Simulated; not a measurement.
Charge transition levels of Si started on an O site in cubic perovskite BaZrO3

Supercell of 40 atoms (a = 8.362 Å, b = 8.362 Å, c = 8.362 Å, α = 90.00°, β = 90.00°, γ = 90.00°), the single k point (¼, ¼, ¼) without its symmetry partners, the program with PAW and plane waves, without spin–orbit coupling. Each charge state was relaxed with PBEsol; other functionals are single points on PBEsol atoms; where several starts ran, each row takes the lowest. The valence top and gap of the host come from its small cell on a dense mesh, with the band extrema sought between the mesh points, lined up by the mean potential. Energies hold the monopole and alignment terms (assumed dielectric constant 40) and put the Fermi level at the host's valence top.

PBEsol (host gap 3.17 eV):

```csv
charge,energy less that of q = 0 (eV),moment (μB),nearest atoms to the placed atom or the middle of the vacant sites (Å)
0,0.000,0 (no spin),"O 1.83, Zr 2.41, Zr 2.50, O 2.78, Ba 2.89, Ba 2.90"
−1,3.590,1.0,"Zr 2.41, Zr 2.41, O 2.92, O 2.95, Ba 2.99, Ba 3.02"
−2*,6.962,0 (no spin),"Zr 2.37, Zr 2.38, Ba 2.93, Ba 2.97, Ba 3.02, Ba 3.06"
```

Task: Where do the PBEsol transition levels lie? A level (q/q′) is [E(q′) − E(q)]/(q − q′).

Result: Among the charges computed, from the valence top: (0/−2) at 3.48 eV (with a starred state), above the gap. The state −1 is never the lowest among those computed.

HSE06 (host gap 4.74 eV):

| charge | energy less that of q = 0 (eV) | moment (μB) | nearest atoms to the placed atom or the middle of the vacant sites (Å) |
| --- | --- | --- | --- |
| 0 | 0.000 | 0 (no spin) | O 1.83, Zr 2.41, Zr 2.50, O 2.78, Ba 2.89, Ba 2.90 |
| −1 | 4.515 | 1.0 | Zr 2.41, Zr 2.41, O 2.92, O 2.95, Ba 2.99, Ba 3.02 |
| −2 | 9.009 | 0 (no spin) | Zr 2.37, Zr 2.38, Ba 2.93, Ba 2.97, Ba 3.02, Ba 3.06 |

Task: Where do the HSE06 transition levels lie? A level (q/q′) is [E(q′) − E(q)]/(q − q′).

Result: Among the charges computed, from the valence top: (0/−2) at 4.50 eV. The state −1 is never the lowest among those computed.

r²SCAN (host gap 3.78 eV):

| charge | energy less that of q = 0 (eV) | moment (μB) | nearest atoms to the placed atom or the middle of the vacant sites (Å) |
| --- | --- | --- | --- |
| 0 | 0.000 | 0 (no spin) | O 1.83, Zr 2.41, Zr 2.50, O 2.78, Ba 2.89, Ba 2.90 |
| −1 | 3.764 | 1.0 | Zr 2.41, Zr 2.41, O 2.92, O 2.95, Ba 2.99, Ba 3.02 |
| −2 | 7.575 | 0 (no spin) | Zr 2.37, Zr 2.38, Ba 2.93, Ba 2.97, Ba 3.02, Ba 3.06 |

Task: Where do the r²SCAN transition levels lie? A level (q/q′) is [E(q′) − E(q)]/(q − q′).

Result: Among the charges computed, from the valence top: (0/−1) at 3.76 eV; (−1/−2) at 3.81 eV, above the gap.

Task: By HSE06 the formation energies against the elements at the valence top are 11.31 eV (q = 0), 15.83 eV (q = −1), 20.31 eV (q = −2). Which of these states is stable with the Fermi level 2.37 eV above the valence top?

Result: E(q) + q·E_F gives 11.31 eV (q = 0), 13.46 eV (q = −1), 15.57 eV (q = −2), so q = 0 (charges beyond the list could lie lower).

* the charge sits partly or wholly in a band of the host, so this cell can't place a level with this state, and a match or miss with it says little.

A level within a few tenths of an eV of an edge may be shallow, or near the edge only because that functional's gap is too small. A cell of this size at one k point can't place a shallow carrier.

Semilocal functionals tend to spread a hole or an electron that a hybrid traps, and a hybrid on PBEsol atoms lacks the distortion that traps it.

Each state relaxed from few starts and may have missed a lower structure; the structure can change with the charge, also beyond the atoms listed.

The alignment term reaches 0.66 eV here, and the levels are uncertain by a good part of that.

The ideal cubic host may itself distort around the defect, which enters these energies.

By PBEsol the host's top filled band at this k point lies 0.17 eV below the valence top and its lowest empty band 0.67 eV above the conduction edge. A charge in those bands shifts the levels by as much, and the point-charge term doesn't apply to it.

Two levels within 0.05 eV of each other coincide within the errors.

A level outside the gap means that one of its two charge states isn't stable for a Fermi level in the gap, in this cell.

In the neutral state silicon sits between zirconium neighbours but also leans towards a lattice oxygen at 1.83 Å, a long contact for Si–O. With one added electron that contact is gone, and the nearest listed oxygen is at 2.92 Å. This suggests that the electron enters a silicon 3p orbital with Si–O antibonding character, which removes the gain from leaning towards oxygen.

Silicon is far less electronegative than oxygen, so its 3p states lie well above the O 2p valence band, and filling them to mimic an anion is costly. Accordingly, neutral silicon is favoured over the negative states at mid-gap, but the acceptor levels fall too close to the conduction edge or beyond it to establish a deep electron trap. Nor is electron pairing established, since HSE06 skips the singly negative state and r²SCAN doesn't.

The neutral formation energy of 11.31 eV fits the poor match between silicon, normally oxidised in such a host, and an anion site. Oxygen-poor conditions would lower that cost.

Wall times: PBEsol single point (7 runs), 1.1 to 9.9 s each on 2 to 8 threads, plus one NVIDIA GB300 GPU for 2 of the runs; r2SCAN single point (10 runs), 1.3 s to 1.8 min each on 2 to 8 threads, plus one NVIDIA GB300 GPU for one of the runs; PBEsol relaxation (3 runs, 40 atoms), 20 s to 1.8 min each on one NVIDIA H100 GPU, with 2 threads; HSE06 single point (10 runs), 3.9 s to 14 min each on 2 to 8 threads, plus one NVIDIA GB300 or H100 GPU for 4 of the runs. They ran on 2 to 8 threads of AMD EPYC 7R13 or Arm Neoverse V2 (where recorded), plus one NVIDIA GB300 or H100 GPU for 10 of the runs. Each time covers all that its run computed. Some machines were shared, so the times are rough. The program was a development build.
